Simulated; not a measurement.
# HfC in the zincblende structure

Method: PBE, scalar-relativistic; no spin polarisation; PAW, 420 eV, 12×12×12 k-mesh, Gaussian smearing of 0.05 eV; PAW files: the program's generated set soft_2.

```yaml
crystal:
  lattice:
    - [0.00000, 2.52211, 2.52211]
    - [2.52211, 0.00000, 2.52211]
    - [2.52211, 2.52211, 0.00000]
  atoms:
    - { symbol: Hf, position: [0.00000, 0.00000, 0.00000] }
    - { symbol: C, position: [0.25000, 0.25000, 0.25000] }
```

The cell came from substitution into a structure type; whether the compound takes it is for experiment to say.

The geometry was relaxed with PBE and stays fixed; the gap of the first row includes a band path, the others are on their meshes. A negative pressure means that the level wants a smaller cell.

| level | k-mesh | gap (eV) | P (GPa) | f electrons (Löwdin) | rough cost (core-min) |
| --- | --- | --- | --- | --- | --- |
| PBE | 12×12×12 | 0.29 | 0.0 | 13.99 | – |
| HSE06 | 8×8×8 | 0.99 | -1.1 | 13.99 | 2.7 |
| r²SCAN | 12×12×12, 500 eV | 0.58 | -1.7 | 13.99 | 0.4 |
| PBEsol | 12×12×12 | 0.22 | -4.5 | 13.99 | 0.13 |
| PBE with spin–orbit coupling | 12×12×12 | 0.19 | -0.7 | 13.99 | 0.8 |

Problem. And under LDA (12×12×12): gap, pressure?

Solution. Gap 0.22 eV, pressure -8.3 GPa; cost about 8 core-seconds.

**Why the levels differ.**

To first order a pressure P at this geometry moves the equilibrium volume by ΔV/V ≈ P/B0, with B0 = 155 GPa from PBE's equation of state: PBE with spin–orbit coupling −0.68/155.5 = −0.4 %, about 16.0 Å³/atom; r²SCAN −1.67/155.5 = −1.1 %, about 15.9 Å³/atom; PBEsol −4.47/155.5 = −2.9 %, about 15.6 Å³/atom; LDA −8.29/155.5 = −5.3 %, about 15.2 Å³/atom; HSE06 −1.07/155.5 = −0.7 %, about 15.9 Å³/atom (from 16.04). These are estimates, not relaxations.

The pressures rise from LDA over PBEsol to PBE. The gradient terms favour an uneven density and so weaken the binding; PBEsol's are smaller than PBE's, and LDA has none.

HSE06 widens the gap from 0.29 to 0.99 eV (meshes differ): its quarter of short-range exact exchange removes part of the self-interaction that holds occupied states too high in PBE.

The hybrid's mesh is coarser. The hybrid's pressure is less tightly converged. Pressures are a third of the stress tensor's trace; costs are rough, on shared cores (Arm Neoverse N1).
